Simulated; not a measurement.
input.yaml

```yaml
crystal:
  lattice:
    - [-2.8599323274, 2.8590453896, 1.2214219118]
    - [2.8590453896, -2.8599323274, 1.2214219118]
    - [1.5218417862, 1.5218417862, -1.2230463399]
  atoms:
    - { symbol: Fe, position: [0.9999826528, 1.73472e-05, 0.0] }
    - { symbol: Fe, position: [0.7500173472, 0.2499826528, 0.5] }
hamiltonian:
  xc: revpbe
  pseudopotentials:
    kind: paw
    paw:
      Fe: "pseudopotentials/Fe.paw"
basis:
  ecutwfc: 420
  fft_grid_basis: typed
kpoints:
  mp_grid: { grid: [17, 17, 16], shift: [0, 0, 0] }
magnetization:
  spin_polarized: false
scf:
  occupations: { method: fermi_dirac, width: 0.1 }
  lower_state_search: "off"
output:
  stress: true
  write_density: true
  write_potential: true
  elf: true
  volumetric_format: npy
```

Output

```
Engine: dft, x86_64-unknown-linux-gnu
Pseudopotentials: kind: paw
Pseudopotential: Fe, paw, valence charge 16, recommended cutoff 420 eV (normal) 
Functional definition: revPBE
  parameter kappa = 1.245
  parameter beta = 0.06672455060314922
  exchange = pbe_x(kappa = kappa, mu = beta*pi^2/3)
  correlation = pbe_c(beta = beta)
Crystal: 2 atoms, lattice volume = 21.255 Å³
Basis set: ecut = 420 eV, 395 PW (Γ)
Bands: 20, of which v1, the nominal top of the filled ones, is band 16 counted from 1 (15 counted from 0)
Symmetry: 4 space group operations
Space group: C2/c (ITA 15), of the structure as read, at distance tolerance 2.8e-5 Å
k-points: 1233 of 4624
Non-local potential: Fe, projectors of the file, l = 0: 3, l = 1: 2, l = 2: 3, l = 3: 1
PAW form: soft (Blöchl's): semilocal exchange-correlation on the pseudo side does not see the compensation charge
PAW frozen core: Fe, regenerated for the run's functional, and the local potential with it (the file was generated under x = pbe(κ = 0.804, μ = 0.2195149727645171), c = pbe(β = 0.06672455060314922))
PAW one-centre angular grid: Fe, 590 points (default); XC on 64 Gauss nodes
Initial density: superposition of atomic densities (neutral atoms: chi_scale 0, normalization atom), corrected by the library's trained network
Initial wavefunctions: pseudopotential atomic-orbital guess
Functional: x = revpbe(κ = 1.245, μ = 0.2195149727645171), c = pbe(β = 0.06672455060314922)
SCF iter   1: F=—  HF=-8967.145986 eV  |F-HF|=—  |Δ(HF+E_count)|=         —  Δρ=7.82e-3  dr2=3.96e-3  ethr=1.77e-3  ⟨swp⟩=3.8  Hψ=91575  notcnv=0
SCF iter   2: F=—  HF=-8967.145930 eV  |F-HF|=—  |Δ(HF+E_count)|=   5.56e-5  Δρ=3.77e-3  dr2=8.33e-4  ethr=1.24e-5  ⟨swp⟩=2.3  Hψ=53908  notcnv=0
SCF iter   3: F=—  HF=-8967.146019 eV  |F-HF|=—  |Δ(HF+E_count)|=   8.90e-5  Δρ=5.31e-4  dr2=1.48e-5  ethr=2.60e-6  ⟨swp⟩=2.1  Hψ=34166  notcnv=0
SCF iter   4: F=—  HF=-8967.146025 eV  |F-HF|=—  |Δ(HF+E_count)|=   6.34e-6  Δρ=1.42e-4  dr2=1.30e-6  ethr=4.64e-8  ⟨swp⟩=2.1  Hψ=36069  notcnv=0
SCF iter   5: F=—  HF=-8967.146025 eV  |F-HF|=—  |Δ(HF+E_count)|=   2.18e-7  Δρ=3.50e-5  dr2=1.16e-7  ethr=4.06e-9  ⟨swp⟩=2.2  Hψ=42710  notcnv=0
SCF iter   6: F=-8967.146025 eV  HF=-8967.146025 eV  |F-HF|=5.31e-9  |Δ(HF+E_count)|=   6.23e-8  Δρ=9.13e-6  dr2=5.98e-9  ethr=3.13e-10  ⟨swp⟩=8.2  Hψ=168821  notcnv=0
SCF 1 converged in 6 iterations: F = -8967.146025 eV  dr2 = 5.98e-9
SCF converged after 6 iterations
Free energy (F): -8967.146025 eV
Harris-Foulkes:  -8967.146025 eV  (|F-HF|=5.31e-9)
Internal energy: -8967.015033 eV  (E = F + TS)
E sigma→0 (E₀):  -8967.080529 eV
Entropy (-TS):   -0.130992 eV (-65.496 meV/atom)
Fermi energy:    20.157708 eV
--- Per-component energies (eV) ---
  E_band       = -379.234920
  E_kinetic    = 708.003542
  E_local      = -3969.598101  (includes V_loc(G=0)·N_el)
  E_nonlocal   = 427.707635
  E_hartree    = 1675.974493
  E_xc         = -238.089243
  E_vxc        = -306.500736  (∫ρ·V_xc dr)
  E_paw        = -2734.861497  (= ΣΔE_a)
  E_vpaw       = -590.801914  (= ΣTr[D̂ρ^β])
  E_aug_tail   = 0.001743  (compensation charges beyond the density's cutoff)
  E_ewald      = -4836.084974
  E_core_change = -0.068632  (= ΣΔE_core)
  E_smearing   = -0.130992  (= −TS)
  E_closure    = 0.000000  (closes the sum)
  Σ components = -8967.146025   (vs F -8967.146025, Δ=0.00e0)
--- Stress (GPa, compression-positive) ---
       -0.168051      -0.190827       0.124057
       -0.190827      -0.168051       0.124057
        0.124057       0.124057       0.185630
  P = ⅓ Tr σ = -0.0502 GPa (-0.502 kbar)
--- Band table (eV; the first three rows and the last of 1233) ---
  k-point 0: bands = ["-67.0660", "-66.9517", "-33.3345", "-32.8362", "-32.7775", "-32.7727", "-32.7300", "-32.7245", "11.3520", "15.5027", "18.1268", "18.5256", "18.9440", "18.9567", "19.2341", "19.2782", "20.1395", "20.2198", "20.2761", "21.1614"]
  k-point 1: bands = ["-67.0624", "-66.9504", "-33.3270", "-32.8504", "-32.7851", "-32.7758", "-32.7467", "-32.7242", "11.4952", "15.6093", "18.1134", "18.4367", "19.0113", "19.0280", "19.1722", "19.2627", "19.5903", "20.2232", "20.2880", "21.8533"]
  k-point 2: bands = ["-67.0523", "-66.9467", "-33.3052", "-32.8907", "-32.8047", "-32.7940", "-32.7844", "-32.7258", "11.9162", "15.9119", "18.0405", "18.1974", "18.8161", "18.9834", "19.2472", "19.2548", "19.2791", "20.2256", "20.3122", "23.0043"]
  k-point 1232: bands = ["-66.9447", "-66.9447", "-33.2900", "-33.2900", "-32.8713", "-32.8713", "-32.8586", "-32.8586", "15.4191", "15.4191", "17.0541", "17.0541", "19.8218", "19.8218", "21.0701", "21.0701", "21.1857", "21.1857", "21.5496", "21.5496"]
```

The revPBE equation of state behind this (2 atoms in its input) needed 24 s (wall time) on 2 threads (processor not recorded). The program was a development build.
